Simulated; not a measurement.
Polymorphs of Si3B

Computed with an electronic-structure code, DFT PBE, scalar-relativistic, plane waves, PAW. Settings: cutoff 420 eV, Γ-centred meshes spaced at most about 0.3 Å⁻¹, and about 0.25 Å⁻¹ or finer for metals (2π included), Gaussian smearing. No spin polarisation.

Formation energies are uncorrected and refer to the elements' standard structures at the same level.

All energies are static (0 K, no zero-point motion). Only the structures computed here compete, so a lower one can exist. Weakly bound directions are ill-defined at this level, which has no dispersion term (P6_3/mmc, Pm-3m at 48.4 Å³/atom), and this can change margins and order among such cells.

Invented guesses were relaxed alike, and ends that match in structure were merged. ΔE counts from the first row. Coordination counts Si atoms around B (those within 1.25 times the shortest such distance or 1.15 times the sum of covalent radii; a plus sign parts nearer from farther groups; the shortest distance is added where it is long for a bond; a slash parts the counts of unlike sites). The ends were matched against large subsets of the Crystallography Open Database and the Materials Project, so a missing match doesn't prove that a structure is unreported.

| # | reached from | type and space group | atoms | Å³/atom | coordination | ΔE (meV/atom) | gap on mesh (eV) | in databases |
| --- | --- | --- | --- | --- | --- | --- | --- | --- |
| 1 | YAu3 type (Pmmn) | Pmmn (No. 59) | 8 | 16.2 | B 4 | 0 | 0.00 | no match |
| 2 | a cell proposed by chemical analogy | P-4m2 (No. 115) | 4 | 16.0 | B 4 | 23 | 0.00 | no match |
| 3 | a cell proposed by chemical analogy | R-3m (No. 166) | 8 | 16.6 | B 3 | 136 | 0.00 | no match |
| 4 | a relaxed cell, shaken at random and relaxed again | P1 (No. 1) | 8 | 14.7 | B 4/5 | 198 | 0.00 | no match |
| 5 | a relaxed cell, shaken at random and relaxed again | P1 (No. 1) | 8 | 14.8 | B 4/5 | 232 | 0.00 | no match |
| 6 | Co3Rh type (P-6m2) | P-6m2 (No. 187) | 4 | 13.2 | B 6 | 358 | 0.00 | no match |
| 7 | Na3As type (P6_3/mmc) | P6_3/mmc (No. 194) | 8 | 14.9 | B 3 | 476 | 0.00 | no match |
| 8 | ErTl3 type (Pm-3m) | Cu3Au (L1_2), Pm-3m (No. 221) | 4 | 12.3 | B 12 from 2.6 Å | 797 | 0.00 | no match |
| 9 | Ta3Ru type (Fm-3m) | BiF3 (D0_3), Fm-3m (No. 225) | 4 | 12.6 | B 8+6 from 2.5 Å | 812 | 0.00 | no match |
| 10 | ZrMo3 type (Pm-3n) | A15, Pm-3n (No. 223) | 8 | 12.7 | B 12 from 2.6 Å | 899 | 0.00 | no match |
| 11 | random cell | Pm-3m (No. 221) | 8 | 48.4 | B 6/24 from 5.4 Å | 1778 | 0.00 | no match |

The lowest: Space group Pmmn (No. 59), orthorhombic, a = 3.384 Å, b = 7.247 Å, c = 5.273 Å. Around Si on a site of symmetry m lie 1 B at 2.00 Å and 3 Si at 2.38–2.41 Å; Si on a site of symmetry mm2 has 2 B at 2.03 Å and 2 Si at 2.38 Å; B is surrounded by 4 Si at 2.00–2.03 Å. Its energy over the elements is +0.16 eV/atom. A positive value: parting into the elements would lower its energy. An observed structure of this formula, if there is one, may be missing.

```
Si B
1.0
     3.38385    0.00000    0.00000
     0.00000    7.24672    0.00000
     0.00000    0.00000    5.27320
Si B
6 2
Direct
  0.50000 0.73405 0.16166
  0.50000 0.26595 0.16166
  0.00000 0.76595 0.83834
  0.00000 0.23405 0.83834
  0.00000 0.50000 0.57335
  0.50000 0.00000 0.42665
  0.50000 0.50000 0.36136
  0.00000 0.00000 0.63864
```

The second: Space group P-4m2 (No. 115), tetragonal, a = 3.427 Å, c = 5.451 Å. Si on a site of symmetry 2mm has 2 B at 2.02 Å and 2 Si at 2.39 Å; Si on a site of symmetry -4m2 has 4 Si at 2.39 Å; B has 4 Si at 2.02 Å. Counting Si atoms around B, the first and the second both have B 4. The first and the second both hold Si–Si nets. Cells relaxed within their symmetry can be saddle points.

Space group P-4m2 (No. 115). a = 3.427 Å, b = 3.427 Å, c = 5.451 Å, α = 90.00°, β = 90.00°, γ = 90.00°
| atom | site | symmetry | x | y | z |
| --- | --- | --- | --- | --- | --- |
| Si | 2g | 2mm. | 0.5000 | 0.0000 | 0.8045 |
| Si | 1c | -4m2 | 0.5000 | 0.5000 | 0.5000 |
| B | 1a | -4m2 | 0.0000 | 0.0000 | 0.0000 |

Some candidate types were left out of the draw beforehand, so a known form may be missing.
